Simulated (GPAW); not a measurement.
## SiTe in GPAW: convergence with bands over the usual count

Input of the first run (bands over the usual count 0.72); the others differ in this setting and in those tied to it:

run.py

```python
from ase.dft.bandgap import bandgap
from ase.io import read, write
from ase.units import GPa
from gpaw import GPAW, PW

atoms = read('POSCAR')

calc = GPAW(mode=PW(600),
            xc='MGGA_X_R2SCAN+MGGA_C_R2SCAN',
            kpts={'size': (7, 7, 7), 'gamma': True},
            occupations={'name': 'fermi-dirac', 'width': 0.05},
            nbands=9,
            convergence={'density': 1e-05, 'energy': 1e-05},
            maxiter=100,
            txt='gpaw.txt')
atoms.calc = calc
energy = atoms.get_potential_energy()
forces = atoms.get_forces()
stress = atoms.get_stress()
calc.write('gs.gpw')
write('result.traj', atoms)
print(f'Energy: {energy:.6f} eV')
print('Forces (eV/A):')
print(forces.round(4))
print('Stress (GPa):', (stress / GPa).round(3))
print('Fermi level:', round(calc.get_fermi_level(), 4), 'eV')
print(f'Gap: {bandgap(calc)[0]:.4f} eV, direct: {bandgap(calc, direct=True)[0]:.4f} eV')
```

Contents of POSCAR:

```
SiTe
1.0
    3.7679526000      0.0000000000      0.0000000000
    0.0000000000      3.7679526000      0.0000000000
    0.0000000000      0.0000000000      3.7679526000
Si Te
1 1
Direct
    0.0000000000      0.0000000000      0.0000000000
    0.5000000000      0.5000000000      0.5000000000
```

Potentials or basis: GPAW PAW data sets (gpaw-data 1.2.1), pw.

Launch:

```sh
$ OMP_NUM_THREADS=1 python run.py
```

The cell was built by a generator and needn't be a form met in nature.

Hardware: 1 thread of Arm Neoverse V2, on a shared host.

| bands over the usual count | energy less the tightest run, at zero smearing (meV/atom) | SCF cycles | CPU time (s) | peak memory (GiB) |
| --- | --- | --- | --- | --- |
| 0.72 | 0.00 | 11 | 19 | 0.22 |
| 0.8 | 0.00 | 11 | 20 | 0.22 |
| 0.9 | 0.00 | 11 | 23 | 0.23 |
| 1 | 0.00 | 11 | 25 | 0.23 |
| 1.3 | 0.00 | 11 | 30 | 0.23 |
| 1.7 | 0.00 | 11 | 38 | 0.23 |
| 2.5 | 0.00 | 10 | 54 | 0.24 |

Against the tightest run, the energy stays within 1 meV/atom from 0.72 on. The tightest run that finished is the yardstick and may itself not be fully converged.

Caveat, for the tightest run too: the PAW data sets were made with another functional, which shifts forces and pressure a little. The run has no spin-orbit coupling, so splittings on Te are missing.
